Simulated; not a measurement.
Phonon spectrum of SnSe2

Level of theory: DFT PBE, scalar-relativistic, plane waves, PAW. Settings: 420 eV plane-wave cutoff, Γ-centred 12×12×4 mesh, fixed occupations. No spin polarisation. Phonons by linear response, acoustic sum rule imposed.

Relaxed structure:
```
Sn Se
1.0
     3.87159    0.00000    0.00000
    -1.93579    3.35289    0.00000
     0.00000    0.00000    7.01178
Sn Se
1 2
Direct
  0.00000 0.00000 0.00000
  0.33333 0.66667 0.22745
  0.66667 0.33333 0.77255
```

The cell has the cadmium iodide type, in a space group that the part of the Crystallography Open Database at hand lists for this formula; it was reached from a generator's guess. Spin–orbit coupling is left out, which matters for heavy elements. The q mesh is coarse, so values between its points are rough. No dispersion correction is applied, so modes and constants that involve weak contacts between layers, chains or molecules come out too soft.

Force constants from linear response on a 2×2×1 q mesh.

(1) Is the structure dynamically stable on this mesh?

(2) Give the frequencies (cm⁻¹; i marks imaginary ones) at the irreducible q points, in fractions of the reciprocal vectors, the Γ row without the LO field.

Answers

(1) Yes, on this mesh: no mode is imaginary.

(2)
| q | star | frequencies |
| --- | --- | --- |
| 0.000 0.000 0.000 | 1 | 0 0 0 106 106 137 137 176 242 |
| 0.000 -0.500 0.000 | 3 | 56 70 96 122 138 145 164 166 212 |

The PBE phonon run behind this needed 89 s of wall time on 3 threads of AMD EPYC 9R45 (Zen 5), with a peak memory of 2 GiB. Launch command: `dft run input.yaml --threads 3 --pin off --max-ram 7680MiB --backend cpu --events-out ev --progress --plain --runs-dir out`. The host was shared with other jobs. The program was a development build.
